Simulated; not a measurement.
Level of theory: DFT PBE, scalar-relativistic, plane waves, PAW. All cells share a 420 eV cutoff and Γ-centred k meshes spaced about 0.3 Å⁻¹ or finer (0.25 for metals, 2π included). No spin polarisation in the final relaxations.

Temperature and zero-point effects are left out. All come from trial cells, and lower structures may exist.

**Question.** Which of these relaxed structures of Ti3AlB3 is the lowest in energy?
1.

```
CELL_PARAMETERS angstrom
3.08715 0.00000 0.00000
-1.54358 2.67355 0.00000
0.00000 0.00000 10.28562
ATOMIC_POSITIONS crystal
Ti 0.33333 0.66667 0.31387
Ti 0.66667 0.33333 0.55819
Ti 0.33333 0.66667 0.00559
Al 0.00000 0.00000 0.78653
B 0.00000 0.00000 0.44276
B 0.66667 0.33333 0.15571
B 0.00000 0.00000 0.15535
```

2.

```
CELL_PARAMETERS angstrom
3.18413 0.00000 0.00000
0.00000 3.18413 0.00000
0.00000 0.00000 8.66607
ATOMIC_POSITIONS crystal
Ti 0.50000 0.50000 0.25908
Ti 0.50000 0.50000 0.74092
Ti 0.00000 0.00000 0.00000
Al 0.00000 0.00000 0.50000
B 0.00000 0.00000 0.26065
B 0.00000 0.00000 0.73935
B 0.50000 0.50000 0.00000
```

3.

```
CELL_PARAMETERS angstrom
3.01140 0.00000 0.00000
-1.50570 2.60795 0.00000
0.00000 0.00000 21.01769
ATOMIC_POSITIONS crystal
Ti 0.66667 0.33333 0.44766
Ti 0.33333 0.66667 0.55234
Ti 0.00000 0.00000 0.07747
Ti 0.00000 0.00000 0.92253
Ti 0.00000 0.00000 0.77140
Ti 0.00000 0.00000 0.22860
Al 0.66667 0.33333 0.66289
Al 0.33333 0.66667 0.33711
B 0.66667 0.33333 0.84566
B 0.33333 0.66667 0.84505
B 0.33333 0.66667 0.99990
B 0.66667 0.33333 0.00010
B 0.33333 0.66667 0.15434
B 0.66667 0.33333 0.15495
```

**Answer.** 3. It has space group P-3m1 (No. 164); the next, 1, with space group P3m1 (No. 156), lies 139 meV/atom higher. Counting B atoms around Al and Ti (those within 1.25 times the shortest such distance or 1.15 times the sum of covalent radii; a plus sign parts nearer from farther groups; the shortest distance is added where it is long for a bond; a slash parts the counts of unlike sites), the lowest has Ti 6/12/13 from 6.2 Å, Al 1+3 from 3.8 Å and the next has Ti 3/6/9, Al 2+3 from 3.5 Å. The lowest and the next both hold B–B nets.

With atoms moved at random, P-3m1 came back. Without a clear test, and held by symmetry: P3m1 and P4/mmm. Some candidate types were left out of the draw beforehand, so a known form may be missing.

Timing: 6 of the runs behind this (PBE cell relaxation; inputs of 7 to 14 atoms) took 13 to 88 s of wall time each (median 30 s), on one thread of Intel Xeon Platinum 8488C (Sapphire Rapids). Launch command: `dft run input.yaml --threads 1 --pin off --max-ram 2560MiB --backend cpu --events-out ev --progress --plain --runs-dir out`. The hosts were shared with other jobs. The program was a development build.
